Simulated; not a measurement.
# KBr: modes and screening against the lattice constant

Method: DFT LDA, scalar-relativistic, plane waves, PAW. Cutoff 420 eV, 6×6×6 k-points (Γ-centred), fixed occupations. No spin polarisation. Phonons by linear response, acoustic sum rule imposed.

The cell is fixed (symmetry leaves no force on the atoms) and stands under -0.2 GPa:
```cif
data_structure
_symmetry_space_group_name_H-M 'P 1'
_symmetry_Int_Tables_number 1
_cell_length_a 3.8409
_cell_length_b 3.8409
_cell_length_c 3.8409
_cell_angle_alpha 90.000
_cell_angle_beta 90.000
_cell_angle_gamma 90.000
_cell_volume 56.66
loop_
_atom_site_label
_atom_site_type_symbol
_atom_site_fract_x
_atom_site_fract_y
_atom_site_fract_z
_atom_site_occupancy
K1 K 0.00000 0.00000 0.00000 1
Br1 Br 0.50000 0.50000 0.50000 1
```

The cell is the ideal cubic caesium chloride prototype; this isn't the usual structure of the compound. The run warned that the force constants aren't converged on this k mesh, so the frequencies and all that is formed from them are rough.

How do the optical zone-centre modes (counted from the lowest optical one, degenerate ones once; i marks imaginary ones; without the LO field) and the screening change over a = 3.571, 3.841 and 3.917 Å?

Results:

```tsv
a (Å)	3.571	3.841	3.917
pressure (GPa)	8.4	-0.2	-1.4
gap on the mesh (eV)	4.72	3.99	3.77
ε∞	3.51	3.11	3.03
ε0	5.3	7.6	9.4
mode 1 (cm⁻¹)	175	103	85
```

Cost: 3 runs of about 7.1 core-minutes in all, on Intel Xeon Processor @ 2.50GHz (Skylake/Cascade Lake) (shared hosts).